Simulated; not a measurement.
input.yaml

```yaml
crystal:
  lattice:
    - [4.4559052321, 0.0, 0.0]
    - [-2.2279526161, 3.8589271278, 0.0]
    - [0.0, 0.0, 2.5118082386]
  atoms:
    - { symbol: P, position: [0.0, 0.0, 0.0] }
    - { symbol: P, position: [0.3333333333, 0.6666666667, 0.5] }
    - { symbol: P, position: [0.6666666667, 0.3333333333, 0.5] }
hamiltonian:
  xc: pbe
  pseudopotentials:
    kind: paw
    paw:
      P: "pseudopotentials/P.paw"
basis:
  ecutwfc: 420
  fft_grid_basis: typed
kpoints:
  mp_grid: { grid: [11, 11, 16], shift: [0, 0, 0] }
magnetization:
  spin_polarized: false
scf:
  occupations: { method: fermi_dirac, width: 0.1 }
```

Output

```
Engine: dft, x86_64-unknown-linux-gnu
Pseudopotentials: kind: paw
Pseudopotential: P, paw, valence charge 5, recommended cutoff 420 eV (normal) 
Functional definition: PBE
  parameter kappa = 0.804
  parameter beta = 0.06672455060314922
  exchange = pbe_x(kappa = kappa, mu = beta*pi^2/3)
  correlation = pbe_c(beta = beta)
Crystal: 3 atoms, lattice volume = 43.191 Å³
Basis set: ecut = 420 eV, 867 PW (Γ)
Bands: 12, of which v1, the nominal top of the filled ones, is band 8 counted from 1 (7 counted from 0)
Symmetry: 24 space group operations
Space group: P6/mmm (ITA 191), of the structure as read, at distance tolerance 3.5e-5 Å
k-points: 144 of 1936
Non-local potential: P, projectors of the file, l = 0: 2, l = 1: 2, l = 2: 2
PAW form: soft (Blöchl's): semilocal exchange-correlation on the pseudo side does not see the compensation charge
PAW one-centre angular grid: P, 110 points (default); XC on 64 Gauss nodes
Initial density: superposition of atomic densities (neutral atoms: chi_scale 0, normalization atom), corrected by the library's trained network
Initial wavefunctions: pseudopotential atomic-orbital guess
Functional: x = pbe(κ = 0.804, μ = 0.2195149727645171), c = pbe(β = 0.06672455060314922)
SCF iter   1: F=—  HF=-2264.998488 eV  |F-HF|=—  |Δ(HF+E_count)|=         —  Δρ=2.93e-3  dr2=2.39e-3  ethr=1.77e-3  ⟨swp⟩=6.2  Hψ=26376  notcnv=0  defer=50
automatic band count: the SCF goes on with 16 bands, as 12 were too few: the levels above may hold too much charge
SCF iter   2: F=—  HF=-2264.998587 eV  |F-HF|=—  |Δ(HF+E_count)|=   9.91e-5  Δρ=1.79e-3  dr2=9.68e-4  ethr=1.60e-5  ⟨swp⟩=1.8  Hψ=3782  notcnv=0  defer=62
SCF iter   3: F=—  HF=-2264.998824 eV  |F-HF|=—  |Δ(HF+E_count)|=   2.37e-4  Δρ=2.36e-4  dr2=4.39e-5  ethr=6.45e-6  ⟨swp⟩=2.0  Hψ=3067  notcnv=0  defer=62
SCF iter   4: F=—  HF=-2264.998815 eV  |F-HF|=—  |Δ(HF+E_count)|=   8.65e-6  Δρ=1.13e-4  dr2=8.22e-6  ethr=2.92e-7  ⟨swp⟩=1.0  Hψ=2045  notcnv=0  defer=62
SCF iter   5: F=—  HF=-2264.998814 eV  |F-HF|=—  |Δ(HF+E_count)|=   8.29e-7  Δρ=2.16e-5  dr2=3.06e-7  ethr=5.48e-8  ⟨swp⟩=2.4  Hψ=3006  notcnv=0  defer=62
SCF iter   6: F=-2264.998814 eV  HF=-2264.998814 eV  |F-HF|=1.66e-8  |Δ(HF+E_count)|=   8.04e-8  Δρ=5.87e-6  dr2=2.22e-8  ethr=6.67e-10  ⟨swp⟩=2.0  Hψ=3954  notcnv=0
SCF 1 converged in 6 iterations: F = -2264.998814 eV  dr2 = 2.22e-8
SCF converged after 6 iterations
Free energy (F): -2264.998814 eV
Harris-Foulkes:  -2264.998814 eV  (|F-HF|=1.66e-8)
Internal energy: -2264.944659 eV  (E = F + TS)
E sigma→0 (E₀):  -2264.971737 eV
Entropy (-TS):   -0.054155 eV (-18.052 meV/atom)
Fermi energy:    11.232699 eV
--- Per-component energies (eV) ---
  E_band       = 71.414189
  E_kinetic    = 209.319363
  E_local      = -52.546405  (includes V_loc(G=0)·N_el)
  E_nonlocal   = 100.360998
  E_hartree    = 9.458297
  E_xc         = -184.174311
  E_vxc        = -182.364625  (∫ρ·V_xc dr)
  E_paw        = -1707.545708  (= ΣΔE_a)
  E_vpaw       = -22.271732  (= ΣTr[D̂ρ^β])
  E_aug_tail   = 0.000010  (compensation charges beyond the density's cutoff)
  E_ewald      = -639.816905
  E_smearing   = -0.054155  (= −TS)
  E_closure    = -0.000000  (closes the sum)
  Σ components = -2264.998814   (vs F -2264.998814, Δ=0.00e0)
```

Launched by

```sh
dft run input.yaml --threads 1 --pin off --max-ram 3584MiB --backend cpu --events-out ev --progress --plain --runs-dir out
```

On 1 thread of Intel(R) Xeon(R) Platinum 8259CL CPU @ 2.50GHz (Skylake/Cascade Lake) (shared host) this took about 6.3 s of wall time and 6.3 s of CPU time.
